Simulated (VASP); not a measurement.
Runs of VASP 6.6.1 on ZrO2. All rows change the cell; the cell of one of them follows. The structure is trigonal, space group R-3m (No. 166). Conventional cell: a = 3.599 Å, b = 3.599 Å, c = 9.285 Å, α = 90.00°, β = 90.00°, γ = 120.00°. Around Zr (site symmetry -3m) lie 8 O at 2.22 to 2.31 Å. O (site symmetry 3m) is surrounded by 4 Zr at 2.22 to 2.31 Å. The cell was built by a generator and needn't be a form met in nature.

```tsv
level	cell	smearing	gap on the mesh (eV)	pressure (GPa)	largest force (eV/Å)
PBE	shear_111 strain +5.3%	fermi-dirac 0.02 eV	3.23	(c)	0.03
r2SCAN	epitaxial_111 strain -3.5%	gaussian 0.01 eV	3.99	8.5	0.01
PBE	epitaxial_111 strain -3.5%	fermi-dirac 0.02 eV	(a)	12.1	0.05
r2SCAN	epitaxial_xy strain +1.6%	gaussian 0.01 eV	3.54	(b)	-
```

Alike in all rows: task single point; potentials or basis VASP PAW PBE potentials, release 64 (Zr_sv, O); no spin polarisation; k mesh 8 × 8 × 8; cutoff (eV) 520.

Problem. Estimate the missing entries.

Solution. (a) 3.46; (b) -6.0; (c) -7.3.

Caveats: the PAW data sets were made with another functional, which shifts forces and pressure a little (some runs).

A k mesh can miss the band edges, and the runs leave out spin-orbit coupling on Zr.

Wall time of the runs with 3 atoms in the input: PBE single point (2 runs), 31 to 35 s each; r2SCAN single point (2 runs), 90 to 94 s each. They ran on one MPI rank of AMD EPYC 9R45 (Zen 5). Launch command: `mpirun -np 1 vasp_std > vasp.out`. This isn't a like-for-like benchmark. The hosts were shared with other jobs.
